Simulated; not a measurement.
## Transmission past a defect: Ni wire along [111], 6 atoms a period, Al in place of one Ni

Wanted: the relaxed defect and the transmission past it, beside the channels of the perfect wire.

Program: an electronic-structure code. Level of theory: DFT PBE, plane waves, PAW; relaxation of a wire's period, in the first sound run; inputs show where later runs differ. Results are calculated unless marked as measured.

### 1. The starting structure

The cell holds 6 atoms: 6 Ni. Cell: a = 9.289 Å, b = 9.674 Å, c = 6.097 Å, α = 90.0°, β = 90.0°, γ = 90.0°. Vacuum lies along a and b. The structure's axis is c.

### 2. The relaxed wire

Band widths follow the bond lengths, so the wire is relaxed first. The atoms and the third cell vector are free; the box across stays fixed as vacuum. Moments are seeded so that a magnetic state can form if it lies lower. A Fermi-Dirac smearing is set since the result may be a metal. The pressure printed is a third of the stress's trace over the whole box, vacuum included; only the stress along the axis is relaxed.

Contents of input.yaml:

```yaml
crystal:
  lattice:
    - [9.289, 0.0, 0.0]
    - [0.0, 9.674, 0.0]
    - [0.0, 0.0, 6.0968188426]
  atoms:
    - { symbol: Ni, position: [0.36602433, 0.500003513, 0.0], spin: 0.8 }
    - { symbol: Ni, position: [0.500000854, 0.425730514, 0.333333333], spin: 0.8 }
    - { symbol: Ni, position: [0.633977379, 0.648549511, 0.333333333], spin: 0.8 }
    - { symbol: Ni, position: [0.500000854, 0.574276512, 0.666666667], spin: 0.8 }
    - { symbol: Ni, position: [0.633977379, 0.351457515, 0.666666667], spin: 0.8 }
    - { symbol: Ni, position: [0.633977379, 0.500003513, 0.0], spin: 0.8 }
magnetization:
  spin_polarized: true
kpoints:
  mp_grid: { grid: [1, 1, 14] }
scf:
  occupations: { method: fermi_dirac, width: 0.05 }
hamiltonian:
  xc: pbe
relax:
  cell: { fix: [a, b, alpha, beta, gamma] }
  max_steps: 60
```

Run with:

```
$ dft run input.yaml --threads 4 --pin off --max-ram 16384MiB --backend cpu --events-out ev --progress --plain --runs-dir out
```

Numbers of over 12 decimals in the logs are rounded to 6 here.

Log:

```text
Engine: dft, aarch64-unknown-linux-gnu
Pseudopotentials: kind: paw
Pseudopotential: Ni, paw, valence charge 18, recommended cutoff 420 eV (normal), Ni.paw
Functional definition: PBE
  parameter kappa = 0.804
  parameter beta = 0.066725
  exchange = pbe_x(kappa = kappa, mu = beta*pi^2/3)
  correlation = pbe_c(beta = beta)
Crystal: 6 atoms, lattice volume = 547.871 Å³
Basis set: ecut = 420 eV, 10723 PW (Γ), exchange–correlation on 128×144×90 points (8 copies of the dense FFT grid, shifted against one another)
Bands: 68, of which v1, the nominal top of the filled ones, is band 54 counted from 1 (53 counted from 0)
Symmetry: 2 space group operations
Space group: P2 (ITA 3), of the structure as read, at distance tolerance 8.2e-5 Å
Magnetic group: BNS 3.1 (UNI 8), of the structure as read, at distance tolerance 8.2e-5 Å
k-points: 8 of 14
Non-local potential: Ni, projectors of the file, l = 0: 3, l = 1: 2, l = 2: 3, l = 3: 1
PAW form: soft (Blöchl's): semilocal exchange-correlation on the pseudo side does not see the compensation charge
PAW one-centre angular grid: Ni, 590 points (default); XC on 64 Gauss nodes
Initial density: superposition of atomic densities (neutral atoms: chi_scale 0, normalization atom)
Starting moments: Σ|m| = 4.8 μB on 6 of 6 sites
Initial wavefunctions: pseudopotential atomic-orbital guess
Functional: x = pbe(κ = 0.804, μ = 0.219515), c = pbe(β = 0.066725)
SCF iter   1: F=—  HF=-35017.941001 eV  |F-HF|=—  |Δ(HF+E_count)|=         —  Δρ=3.09e-2 (↑3.09e-2 ↓2.29e-2)  dr2=1.69e1  dr2_m=3.23e-1  M=4.929 μB ∫|m|=5.194 μB  β_m=0.30  ethr=3.10e-3  ⟨swp⟩=8.8  Hψ=4882  notcnv=0  defer=8
Mixer restart at iter 1: flushing history
preconditioner: auto → LDOS  [metal: Δε(μ)=0.012 eV  Ē_g=4.269 eV  σ=0.050 eV  W_gap=0.06  n_scr=76 (ndim 8)  ℏωp=12.3 eV  f_vac=0.685  D(μ)=27.26/eV (n_scr^D=260)]
spin=Collinear: LDOS preconditioning applied to the charge; magnetization (m = ρ↑ − ρ↓) channel mixes plain (no charge-response kernel on spin).
SCF iter   2: F=—  HF=-35020.284284 eV  |F-HF|=—  |Δ(HF+E_count)|=    2.34e0  Δρ=1.89e-2 (↑1.89e-2 ↓1.13e-2)  dr2=4.92e0  dr2_m=3.78e-1  M=5.434 μB ∫|m|=5.662 μB  β_m=0.48  ethr=3.10e-3  ⟨swp⟩=3.0  Hψ=2075  notcnv=0  defer=42
SCF iter   3: F=—  HF=-35024.325861 eV  |F-HF|=—  |Δ(HF+E_count)|=    4.04e0  Δρ=7.84e-3 (↑7.84e-3 ↓4.20e-3)  dr2=4.87e-1  dr2_m=7.55e-2  M=5.714 μB ∫|m|=6.049 μB  β_m=0.66  ethr=3.10e-3  ⟨swp⟩=3.8  Hψ=1905  notcnv=0  defer=42
SCF iter   4: F=—  HF=-35025.518174 eV  |F-HF|=—  |Δ(HF+E_count)|=    1.19e0  Δρ=3.88e-3 (↑3.88e-3 ↓3.60e-3)  dr2=1.83e-1  dr2_m=4.73e-3  M=5.619 μB ∫|m|=6.099 μB  β_m=0.55  ethr=4.51e-4  ⟨swp⟩=3.6  Hψ=2118  notcnv=0  defer=53
SCF iter   5: F=—  HF=-35025.466302 eV  |F-HF|=—  |Δ(HF+E_count)|=         —  Δρ=3.27e-3 (↑1.14e-3 ↓3.27e-3)  dr2=1.18e-2  dr2_m=1.64e-2  M=5.573 μB ∫|m|=6.066 μB  β_m=1.00  ethr=1.69e-4  ⟨swp⟩=2.9  Hψ=1798  notcnv=0  defer=57  κ⁻¹=4.4e-3(r=3)
SCF iter   6: F=—  HF=-35025.495204 eV  |F-HF|=—  |Δ(HF+E_count)|=   2.89e-2  Δρ=2.29e-3 (↑2.29e-3 ↓1.03e-3)  dr2=8.90e-3  dr2_m=1.24e-2  M=5.365 μB ∫|m|=5.900 μB  β_m=0.55  ethr=4.63e-5  ⟨swp⟩=2.4  Hψ=1865  notcnv=0  defer=58
SCF iter   7: F=—  HF=-35025.485883 eV  |F-HF|=—  |Δ(HF+E_count)|=   9.32e-3  Δρ=1.52e-3 (↑5.64e-4 ↓1.52e-3)  dr2=4.30e-3  dr2_m=5.09e-3  M=5.304 μB ∫|m|=5.837 μB  β_m=0.54  ethr=8.24e-6  ⟨swp⟩=2.0  Hψ=1724  notcnv=0  defer=58
SCF iter   8: F=—  HF=-35025.498273 eV  |F-HF|=—  |Δ(HF+E_count)|=   1.24e-2  Δρ=7.10e-4 (↑5.49e-4 ↓7.10e-4)  dr2=2.82e-3  dr2_m=8.62e-4  M=5.252 μB ∫|m|=5.794 μB  β_m=0.61  ethr=3.98e-6  ⟨swp⟩=2.0  Hψ=1813  notcnv=0  defer=58
SCF iter   9: F=—  HF=-35025.499058 eV  |F-HF|=—  |Δ(HF+E_count)|=   7.85e-4  Δρ=2.78e-4 (↑1.11e-4 ↓2.78e-4)  dr2=1.86e-4  dr2_m=1.21e-4  M=5.209 μB ∫|m|=5.757 μB  β_m=0.80  ethr=2.61e-6  ⟨swp⟩=2.0  Hψ=1724  notcnv=0  defer=58
SCF iter  10: F=—  HF=-35025.499279 eV  |F-HF|=—  |Δ(HF+E_count)|=   2.21e-4  Δρ=1.97e-4 (↑4.37e-5 ↓1.97e-4)  dr2=1.01e-4  dr2_m=5.44e-5  M=5.213 μB ∫|m|=5.756 μB  β_m=0.90  ethr=1.72e-7  ⟨swp⟩=2.0  Hψ=1740  notcnv=0  defer=58
SCF iter  11: F=—  HF=-35025.499405 eV  |F-HF|=—  |Δ(HF+E_count)|=   1.25e-4  Δρ=1.44e-4 (↑5.22e-5 ↓1.44e-4)  dr2=1.10e-4  dr2_m=1.87e-5  M=5.212 μB ∫|m|=5.754 μB  β_m=0.90  ethr=9.32e-8  ⟨swp⟩=2.0  Hψ=1910  notcnv=0  defer=58
SCF iter  12: F=—  HF=-35025.499416 eV  |F-HF|=—  |Δ(HF+E_count)|=   1.13e-5  Δρ=6.60e-5 (↑3.52e-5 ↓6.60e-5)  dr2=2.69e-5  dr2_m=2.97e-6  M=5.211 μB ∫|m|=5.753 μB  β_m=0.84  ethr=9.32e-8  ⟨swp⟩=2.0  Hψ=1942  notcnv=0  defer=58
SCF iter  13: F=—  HF=-35025.499424 eV  |F-HF|=—  |Δ(HF+E_count)|=   7.64e-6  Δρ=2.74e-5 (↑8.31e-6 ↓2.74e-5)  dr2=1.53e-6  dr2_m=1.37e-6  M=5.214 μB ∫|m|=5.755 μB  β_m=0.92  ethr=2.49e-8  ⟨swp⟩=2.0  Hψ=1712  notcnv=0  defer=58
SCF iter  14: F=—  HF=-35025.499427 eV  |F-HF|=—  |Δ(HF+E_count)|=   3.02e-6  Δρ=1.35e-5 (↑5.61e-6 ↓1.35e-5)  dr2=7.84e-7  dr2_m=1.93e-7  M=5.216 μB ∫|m|=5.757 μB  β_m=0.94  ethr=1.41e-9  ⟨swp⟩=2.1  Hψ=1750  notcnv=0  defer=58
SCF iter  15: F=—  HF=-35025.499427 eV  |F-HF|=—  |Δ(HF+E_count)|=   3.52e-7  Δρ=1.48e-5 (↑4.39e-6 ↓1.48e-5)  dr2=8.98e-7  dr2_m=1.96e-7  M=5.216 μB ∫|m|=5.757 μB  β_m=0.97  ethr=7.26e-10  ⟨swp⟩=2.0  Hψ=1871  notcnv=0  defer=58
SCF iter  16: F=—  HF=-35025.499427 eV  |F-HF|=—  |Δ(HF+E_count)|=   1.30e-8  Δρ=7.29e-6 (↑1.89e-6 ↓7.29e-6)  dr2=7.41e-8  dr2_m=8.78e-8  M=5.216 μB ∫|m|=5.757 μB  β_m=0.99  ethr=7.26e-10  ⟨swp⟩=2.0  Hψ=1559  notcnv=0  defer=58
SCF iter  17: F=—  HF=-35025.499427 eV  |F-HF|=—  |Δ(HF+E_count)|=   1.91e-7  Δρ=6.72e-6 (↑2.01e-6 ↓6.72e-6)  dr2=1.85e-7  dr2_m=4.96e-8  M=5.216 μB ∫|m|=5.757 μB  β_m=0.99  ethr=6.86e-11  ⟨swp⟩=2.0  Hψ=1804  notcnv=0  defer=58
SCF iter  18: F=—  HF=-35025.499427 eV  |F-HF|=—  |Δ(HF+E_count)|=   1.97e-7  Δρ=5.33e-6 (↑2.20e-6 ↓5.33e-6)  dr2=1.46e-7  dr2_m=2.50e-8  M=5.216 μB ∫|m|=5.757 μB  β_m=0.99  ethr=6.86e-11  ⟨swp⟩=2.1  Hψ=1936  notcnv=0  defer=58
SCF iter  19: F=—  HF=-35025.499427 eV  |F-HF|=—  |Δ(HF+E_count)|=   1.17e-7  Δρ=6.46e-6 (↑1.42e-6 ↓6.46e-6)  dr2=1.60e-7  dr2_m=4.31e-8  M=5.216 μB ∫|m|=5.757 μB  β_m=1.00  ethr=6.86e-11  ⟨swp⟩=2.0  Hψ=1954  notcnv=0  defer=58
SCF iter  20: F=—  HF=-35025.499427 eV  |F-HF|=—  |Δ(HF+E_count)|=   6.35e-8  Δρ=3.14e-6 (↑8.86e-7 ↓3.14e-6)  dr2=3.50e-8  dr2_m=1.09e-8  M=5.216 μB ∫|m|=5.757 μB  β_m=1.00  ethr=6.86e-11  ⟨swp⟩=2.0  Hψ=1930  notcnv=0  defer=58
[...]
Basis set: ecut = 420 eV, 9191 PW (Γ), exchange–correlation on 128×144×72 points (8 copies of the dense FFT grid, shifted against one another)
Initial wavefunctions: pseudopotential atomic-orbital guess (no wavefunctions were taken with the density)
iter 1 solved again at ethr=3.65e-6 eV; its pass at ethr=3.10e-3 eV (dr2=3.94e-3 eV) is discarded
SCF iter   1: F=—  HF=-35027.703093 eV  |F-HF|=—  |Δ(HF+E_count)|=         —  Δρ=4.91e-4 (↑1.24e-4 ↓4.91e-4)  dr2=9.28e-4  dr2_m=2.41e-4  M=5.050 μB ∫|m|=5.521 μB  β_m=0.65  ethr=3.65e-6  ⟨swp⟩=3.1  Hψ=7621  notcnv=0
preconditioner: auto → LDOS  [metal: Δε(μ)=0.038 eV  Ē_g=4.745 eV  σ=0.050 eV  W_gap=0.19  n_scr=22 (ndim 8)  ℏωp=13.3 eV  f_vac=0.722  D(μ)=11.67/eV (n_scr^D=74)]
spin=Collinear: LDOS preconditioning applied to the charge; magnetization (m = ρ↑ − ρ↓) channel mixes plain (no charge-response kernel on spin).
SCF iter   2: F=—  HF=-35027.703102 eV  |F-HF|=—  |Δ(HF+E_count)|=   9.25e-6  Δρ=1.45e-4 (↑1.43e-4 ↓1.45e-4)  dr2=3.67e-4  dr2_m=8.90e-7  M=5.040 μB ∫|m|=5.513 μB  β_m=0.55  ethr=8.59e-7  ⟨swp⟩=2.0  Hψ=1212  notcnv=0
SCF iter   3: F=—  HF=-35027.703056 eV  |F-HF|=—  |Δ(HF+E_count)|=   4.60e-5  Δρ=9.55e-5 (↑8.74e-5 ↓9.55e-5)  dr2=3.06e-5  dr2_m=3.12e-5  M=5.030 μB ∫|m|=5.504 μB  β_m=0.78  ethr=3.40e-7  ⟨swp⟩=1.0  Hψ=1088  notcnv=0
SCF iter   4: F=—  HF=-35027.703145 eV  |F-HF|=—  |Δ(HF+E_count)|=   8.93e-5  Δρ=1.46e-4 (↑1.46e-4 ↓8.14e-5)  dr2=1.48e-4  dr2_m=5.31e-6  M=5.028 μB ∫|m|=5.502 μB  β_m=0.78  ethr=2.83e-8  ⟨swp⟩=2.0  Hψ=2166  notcnv=0
SCF iter   5: F=—  HF=-35027.703108 eV  |F-HF|=—  |Δ(HF+E_count)|=   3.72e-5  Δρ=3.02e-5 (↑3.02e-5 ↓1.62e-5)  dr2=1.01e-5  dr2_m=1.39e-6  M=5.022 μB ∫|m|=5.497 μB  β_m=0.68  ethr=2.83e-8  ⟨swp⟩=2.0  Hψ=1825  notcnv=0
SCF iter   6: F=—  HF=-35027.703106 eV  |F-HF|=—  |Δ(HF+E_count)|=   1.96e-6  Δρ=1.30e-5 (↑1.30e-5 ↓7.92e-6)  dr2=4.22e-7  dr2_m=3.48e-7  M=5.020 μB ∫|m|=5.495 μB  β_m=0.73  ethr=9.36e-9  ⟨swp⟩=2.0  Hψ=1570  notcnv=0
SCF iter   7: F=—  HF=-35027.703106 eV  |F-HF|=—  |Δ(HF+E_count)|=   7.07e-9  Δρ=5.81e-6 (↑2.32e-6 ↓5.81e-6)  dr2=1.64e-7  dr2_m=2.95e-8  M=5.019 μB ∫|m|=5.494 μB  β_m=0.69  ethr=3.91e-10  ⟨swp⟩=2.0  Hψ=1784  notcnv=0
SCF iter   8: F=—  HF=-35027.703106 eV  |F-HF|=—  |Δ(HF+E_count)|=   3.82e-8  Δρ=1.53e-6 (↑1.38e-6 ↓1.53e-6)  dr2=7.18e-9  dr2_m=6.39e-9  M=5.019 μB ∫|m|=5.494 μB  β_m=0.74  ethr=1.52e-10  ⟨swp⟩=2.0  Hψ=1576  notcnv=0
SCF iter   9: F=—  HF=-35027.703106 eV  |F-HF|=—  |Δ(HF+E_count)|=   4.15e-9  Δρ=6.99e-7 (↑5.90e-7 ↓6.99e-7)  dr2=2.77e-9  dr2_m=7.08e-10  M=5.019 μB ∫|m|=5.494 μB  β_m=0.75  ethr=6.65e-12  ⟨swp⟩=2.0  Hψ=1955  notcnv=0
SCF iter  10: F=—  HF=-35027.703105 eV  |F-HF|=—  |Δ(HF+E_count)|=   9.50e-7  Δρ=3.83e-7 (↑2.73e-7 ↓3.83e-7)  dr2=6.11e-10  dr2_m=2.24e-10  M=5.019 μB ∫|m|=5.494 μB  β_m=0.87  ethr=2.56e-12  ⟨swp⟩=3.9  Hψ=2259  notcnv=0
SCF iter  11: F=—  HF=-35027.703105 eV  |F-HF|=—  |Δ(HF+E_count)|=   6.05e-9  Δρ=2.16e-7 (↑1.35e-7 ↓2.16e-7)  dr2=2.36e-10  dr2_m=4.50e-11  M=5.019 μB ∫|m|=5.494 μB  β_m=0.94  ethr=1.00e-12  ⟨swp⟩=2.1  Hψ=1613  notcnv=0
SCF iter  12: F=—  HF=-35027.703105 eV  |F-HF|=—  |Δ(HF+E_count)|=  1.16e-10  Δρ=1.04e-7 (↑8.15e-8 ↓1.04e-7)  dr2=8.90e-11  dr2_m=1.05e-11  M=5.019 μB ∫|m|=5.494 μB  β_m=0.77  ethr=1.00e-12  ⟨swp⟩=2.0  Hψ=1602  notcnv=0
SCF iter  13: F=—  HF=-35027.703105 eV  |F-HF|=—  |Δ(HF+E_count)|=  1.02e-10  Δρ=8.56e-8 (↑7.39e-8 ↓8.56e-8)  dr2=5.92e-11  dr2_m=1.24e-12  M=5.019 μB ∫|m|=5.494 μB  β_m=0.59  ethr=1.00e-12  ⟨swp⟩=2.0  Hψ=1310  notcnv=0
SCF iter  14: F=-35027.703105 eV  HF=-35027.703105 eV  |F-HF|=2.91e-11  |Δ(HF+E_count)|=    0.00e0  Δρ=7.30e-8 (↑1.43e-8 ↓7.30e-8)  dr2=2.49e-11  dr2_m=5.46e-12  M=5.019 μB ∫|m|=5.494 μB  ethr=1.00e-12  ⟨swp⟩=3.0  Hψ=3321  notcnv=0
SCF 14 converged in 14 iterations: F = -35027.703105 eV  dr2 = 2.49e-11
relax step  14: F+E_penalty+E_count = -35027.70310501 eV  Δ(F+E_penalty+E_count) = +7.438e-3 eV  max|allowed force component| = 1.725e-3 eV/Å  Δτ_max = 0.0000 Å  P = +0.025 GPa  Ω = 468.538 Å³  fix = [a, b, alpha, beta, gamma]  reactions: a +0.006, b +0.070 GPa; alpha -0.004 GPa/rad  stress off target by 4.69e-4 GPa on what of the cell is left free  SCF on the basis re-selected at this cell (its energy is not comparable with the rows above)  (14 SCF iters)
basis re-selected at this cell: Δ(F+E_penalty+E_count) = +7.438e-3 eV, ΔP = +0.003 GPa vs the last step (what re-selecting the basis moved, of the pressure what is left beyond the Pulay correction that the steps carried, after the strain that the cell walked since its last selection, with what the two solves' SCF thresholds leave and, on support functions, any second-order correction that the steps lacked; it is no measure of the basis error at this ecutwfc). The dense FFT grid was sized anew with the basis: this SCF ran on 64×72×36 points, the steps before it on 64×72×45, so part of this shift can come from that change (see relax.cell in the input reference). [rest of the remark cut]
SCF converged after 14 iterations
Magnetization: 5.0187 μB (56.5094 up, 51.4906 down)
Absolute magnetization: 5.4973 μB (∫|ρ↑−ρ↓|, with the PAW one-centre terms)
Spin contamination: 0.0785 ħ² per cell (⟨S²⟩ above its minimum at these occupations)
Per-site moments (μB) at R_I (Å): [(0.815774, 0.947008), (0.812886, 0.938209), (0.831350, 0.942724), (0.812886, 0.938209), (0.831350, 0.942724), (0.815775, 0.947023)]
Free energy (F): -35027.703105 eV
Harris-Foulkes:  -35027.703105 eV  (|F-HF|=2.91e-11)
Internal energy: -35027.605003 eV  (E = F + TS)
E sigma→0 (E₀):  -35027.654054 eV
Entropy (-TS):   -0.098102 eV (-16.350 meV/atom)
Fermi energy:    -1.050163 eV
--- Per-component energies (eV) ---
  E_band       = -3731.780112
  E_kinetic    = 1690.772223
  E_local      = -65070.469424  (includes V_loc(G=0)·N_el)
  E_nonlocal   = 3852.997600
  E_hartree    = 29819.555146
  E_xc         = -493.307620
  E_vxc        = -634.458495  (∫ρ·V_xc dr)
  E_paw        = -9810.338161  (= ΣΔE_a)
  E_vpaw       = -3209.734734  (= ΣTr[D̂ρ^β])
  E_aug_tail   = 0.002889  (compensation charges beyond the density's cutoff)
  E_ewald      = 4983.182345
  E_smearing   = -0.098102  (= −TS)
  E_closure    = 0.000000  (closes the sum)
  Σ components = -35027.703105   (vs F -35027.703105, Δ=0.00e0)
--- Forces (eV/Å), atoms counted from 1 ---
  atom   1  Ni     0.00062147     0.00000000     0.00000000
  atom   2  Ni     0.00012098     0.00025935    -0.00049963
  atom   3  Ni     0.00000080     0.00094027    -0.00172533
  atom   4  Ni     0.00012098    -0.00025935     0.00049963
  atom   5  Ni     0.00000080    -0.00094027     0.00172533
  atom   6  Ni    -0.00088145     0.00000000    -0.00000000
  max |Σ_I F_I| component: 1.64e-5 eV/Å
--- Stress (GPa, compression-positive) ---
        0.005966       0.000000       0.000000
        0.000000       0.069582       0.004440
        0.000000       0.004440      -0.000469
  P = ⅓ Tr σ = 0.0250 GPa (0.250 kbar)
--- Relaxed structure (13 steps of the walk, 13 accepted, 1 SCFs on fresh bases) ---
  F+E_penalty+E_count = -35027.70310501 eV   max|allowed force component| = 1.725e-3 eV/Å   (the final SCF, on the basis selected at the relaxed cell)
  cell:  # Å, volume = 468.5383 Å³
    - [9.289, 0.0, 0.0]
    - [0.0, 9.674, 0]
    - [0.0, 0, 5.213988]
  atoms:
    - { symbol: Ni, position: [0.417995, 0.500003513, 0] }
    - { symbol: Ni, position: [0.544657, 0.417092, 0.345381] }
    - { symbol: Ni, position: [0.544661, 0.659523, 0.239985] }
    - { symbol: Ni, position: [0.544657, 0.582916, 0.654619] }
    - { symbol: Ni, position: [0.544661, 0.340484, 0.760015] }
    - { symbol: Ni, position: [0.671327, 0.500003513, 0] }
```

Wall time 4.5 min (4 threads of Arm Neoverse V2, shared host); peak memory 1.2 GiB; 17 min of CPU time.

Step by step:

| step | energy less that of the first step (eV) | largest force component (eV/Å) | pressure (GPa) | volume (Å³) |
| --- | --- | --- | --- | --- |
| 1 | 0.0000 | 1.6357 | -2.22 | 547.87 |
| 2 | -0.8609 | 0.8924 | -1.27 | 531.46 |
| 3 | -0.9804 | 1.0692 | 1.13 | 504.74 |
| 4 | -1.1241 | 0.2107 | -0.08 | 503.03 |
| 5 | -1.2003 | 0.3562 | 0.08 | 513.44 |
| 6 | -1.4102 | 0.5184 | -0.30 | 501.53 |
| 7 | -1.6781 | 0.7003 | -0.52 | 496.94 |
| 8 | -1.9873 | 0.7631 | -0.64 | 486.21 |
| 9 | -2.1732 | 0.3414 | -0.02 | 474.89 |
| 10 | -2.2092 | 0.1042 | -0.01 | 469.99 |
| 11 | -2.2109 | 0.0127 | 0.03 | 469.68 |
| 12 | -2.2111 | 0.0108 | 0.02 | 468.20 |
| 13 | -2.2111 | 0.0020 | 0.02 | 468.54 |
| 14* | -2.2037 | 0.0017 | 0.03 | 468.54 |

Relaxation steps marked * repeat the geometry before them on a plane-wave basis chosen anew for their cell, so energy and pressure can jump there.

The run keeps the 2 symmetry operations that it works with, so distortions that break them were not tested.

| cell as run | before | after | change |
| --- | --- | --- | --- |
| c (Å) | 6.097 | 5.214 | -14.5 % |

The atoms that moved most (Å, along periodic axes as changes of fractional coordinates times the final cell, across vacuum about the mean position):

| atom | dx | dy | dz | length |
| --- | --- | --- | --- | --- |
| Ni5 | -0.830 | -0.106 | 0.487 | 0.968 |
| Ni3 | -0.830 | 0.106 | -0.487 | 0.968 |
| Ni1 | 0.483 | 0.000 | 0.000 | 0.483 |
| Ni2 | 0.415 | -0.084 | 0.063 | 0.428 |
| Ni4 | 0.415 | 0.084 | -0.063 | 0.428 |
| Ni6 | 0.347 | 0.000 | 0.000 | 0.347 |

Final coordinates:

```xyz
6
Lattice="9.2890 0.0000 0.0000 0.0000 9.6740 0.0000 0.0000 0.0000 5.2140" Properties=species:S:1:pos:R:3
Ni    3.8828    4.8370    0.0000
Ni    5.0593    4.0349    1.8008
Ni    5.0594    6.3802    1.2513
Ni    5.0593    5.6391    3.4132
Ni    5.0594    3.2938    3.9627
Ni    6.2360    4.8370    0.0000
```

Numbers from this step:

* energy at zero smearing: -35027.6541 eV
* total moment: 5.019 μB
* absolute moment: 5.497 μB
* cell length along the wire: 5.214 Å

Site moment by atom:

| atom | site moment (μB) |
| --- | --- |
| Ni1 | 0.816 |
| Ni2 | 0.813 |
| Ni3 | 0.831 |
| Ni4 | 0.813 |
| Ni5 | 0.831 |
| Ni6 | 0.816 |

The cell's length comes to 5.214 Å with an absolute moment of 5.50 μB a cell. That is -14 % against the start, more than a small adjustment. 2 contacts a cell pass between under 1.1 and over 1.27 times the sum of covalent radii, so the wire has rearranged from the shape that names it.

(Continued in part 2 of 5.)

[Logs are printed without paths, hosts, clocks, repeated set-up lines and the standing remarks that a program may print on its own settings, such as how far it seeks lower states.]

[Hosts, paths, dates, database ids (printed as entryN), source tags and the programs' standing remarks are cut or masked in the printed files.]
